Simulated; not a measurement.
Crystal: Nd, fcc type, 1 atom in the cell.

The calculation used r²SCAN, all-electron LAPW, point nucleus.

k-mesh 13×13×13 Γ-centred; Fermi–Dirac smearing of 0.1 eV; no spin polarisation; no spin–orbit coupling.

| V (Å³/atom) | a (Å) | E − E(min) (meV/atom) | P (GPa) |
| --- | --- | --- | --- |
| 20.943 | 4.3755 | 0.00 | 0.34 |
| 21.626 | 4.4226 | 1.73 | -1.09 |
| 22.309 | 4.4687 | 8.86 | -2.21 |
| 22.991 | 4.5138 | 20.22 | -3.08 |
| 23.674 | 4.5581 | 34.76 | -3.70 |

Question: Fit a third-order Birch–Murnaghan equation of state to the energies.

Answer: V₀ = 21.092 Å³/atom (a₀ = 4.386 Å), B₀ = 47.6 GPa, B₀′ = 6.66.

This cubic structure is a model: it isn't the usual form of the substance at ambient conditions, and such phases are metastable or hypothetical. The open f shell is treated without spin here, so this is a model state and not the ground state. With an open f shell the self-consistent state may not be the lowest one.
